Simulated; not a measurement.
## Relaxing iron (omega (AlB2-type))

Level of theory: DFT, LDA (PW92), plane waves (420 eV) with PAW, scalar-relativistic. The PAW files were generated under PBE, with cores re-solved for the functional.

k-point mesh 9×9×13, Fermi-Dirac smearing 0.1 eV, no spin polarisation. Cell and atoms relax.

Starting structure:

```
CELL_PARAMETERS angstrom
4.05246 0.00000 0.00000
-2.02623 3.50953 0.00000
0.00000 0.00000 2.48416
ATOMIC_POSITIONS crystal
Fe 0.00000 0.00000 0.00000
Fe 0.33333 0.66667 0.50000
Fe 0.66667 0.33333 0.50000
```

Problem. What cell does the relaxation end in?

Solution. P6/mmm with a = 3.773 Å, c = 2.371 Å (c/a = 0.628); 9.75 Å³ per atom against 11.78 at the start (-17.2 %).

Problem. How much energy does the relaxation gain?

Solution. 314.9 meV per atom.

Path of the relaxation (the plane waves are chosen anew near the end, which can shift the energy a little):

```csv
step,E − E(final) (meV/atom),V (Å³/atom),P (GPa),max force (eV/Å)
0,314.88,11.777,-40.64,0.000
1,23.07,10.218,-14.11,0.000
2,3.41,9.542,7.58,0.000
3,-1.24,9.769,-0.64,0.000
4,-1.31,9.750,0.00,0.000
5,0.00,9.750,-0.13,0.000
6,-0.01,9.747,0.00,0.000
7,0.00,9.747,0.00,0.000
```

Spin polarisation is off here; a magnetic state may lie lower.

Time and hardware: the run behind this (3 atoms in its input) needed 18 s of wall time on 2 threads of Arm Neoverse V1. The host was shared, so the time is rough. The program was a development build.
